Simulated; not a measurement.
The calculation used an electronic-structure code, DFT PBE, scalar-relativistic, plane waves, PAW. Settings: cutoff 420 eV, Γ-centred meshes spaced at most about 0.3 Å⁻¹, and about 0.25 Å⁻¹ or finer for metals (2π included), Gaussian smearing. No spin polarisation.

All energies are static (0 K, no zero-point motion).

Two forms of Si3B were relaxed alike.

1.

```
Si B
1.0
     3.42693    0.00000    0.00000
     0.00000    3.42693    0.00000
     0.00000    0.00000    5.45108
Si B
3 1
Direct
  0.50000 0.00000 0.80449
  0.50000 0.50000 0.50000
  0.00000 0.50000 0.19551
  0.00000 0.00000 0.00000
```

2.

```
Si B
1.0
     1.77264    1.02343   12.16382
    -1.77264    1.02343   12.16382
     0.00000   -2.04687   12.16382
Si B
6 2
Direct
  0.29289 0.29289 0.29289
  0.77239 0.77239 0.77239
  0.46785 0.46785 0.46785
  0.22761 0.22761 0.22761
  0.53215 0.53215 0.53215
  0.70711 0.70711 0.70711
  0.97693 0.97693 0.97693
  0.02307 0.02307 0.02307
```

Question: Which is lower in energy, and by how much?

Answer: Cell 1 is lower, by 114 meV/atom. Cell 1 has Si and B ordered on diamond sites, space group P-4m2 (No. 115), 16.0 Å³/atom and no gap on its mesh; cell 2 has Si and B ordered on diamond sites, space group R-3m (No. 166), 16.6 Å³/atom and no gap. Counting Si atoms around B (those within 1.25 times the shortest such distance or 1.15 times the sum of covalent radii), cell 1 has B 4 and cell 2 has B 3. Cell 1 holds Si–Si nets (shortest 2.39 Å); cell 2 holds Si–Si nets (shortest 2.30 Å) and B–B pairs (shortest 1.68 Å). The denser one is the lower, and pressure would at first widen the difference. Even the lower one lies +0.18 eV/atom against the reference forms of the elements (uncorrected), so neither is stable at this level. In cell 1, Si on a site of symmetry 2mm has 2 B at 2.02 Å and 2 Si at 2.39 Å; Si on a site of symmetry -4m2 is surrounded by 4 Si at 2.39 Å; B has 4 Si at 2.02 Å. In cell 2, Si on its first site has 3 B at 2.14 Å and 1 Si at 2.38 Å; Si on its second site is surrounded by 4 Si at 2.30–2.38 Å; around B lie 1 B at 1.68 Å and 3 Si at 2.14 Å; 1 more site not described. Both come from invented guesses. The lowest form computed isn't among them: it has Si and B ordered on diamond sites, space group Pmmn (No. 59), 16.2 Å³/atom and lies 23 meV/atom below the best shown.

Cells relaxed within their symmetry can be saddle points. Some candidate types were left out of the draw beforehand, so a known form may be missing.

Dispersing boron among silicon neighbours is favoured here over pairing it. The B–B contact at 1.68 Å in cell 2 is an ordinary bond, but the layered arrangement makes boron-containing and pure silicon layers share one in-plane period. The Si–B bonds are stretched to 2.14 Å, against 2.02 Å in cell 1, and are probably weakened. This size mismatch likely accounts for much of the energy difference, though bond strain and the change in bond types are not separated.

Both forms lack a gap for a common reason: boron brings fewer valence electrons than silicon, so a fully four-connected network leaves holes in its bonding states. Elemental boron relieves the same deficiency through multicentre bonding in icosahedra, which a diamond-type framework cannot provide. That helps explain why even the better ordering lies above the elements, and it fits the known preference of boron silicides for boron-rich, cluster-based structures. The comparison therefore ranks two ways of ordering boron on a diamond framework, without testing whether clustered boron would suit this composition better.
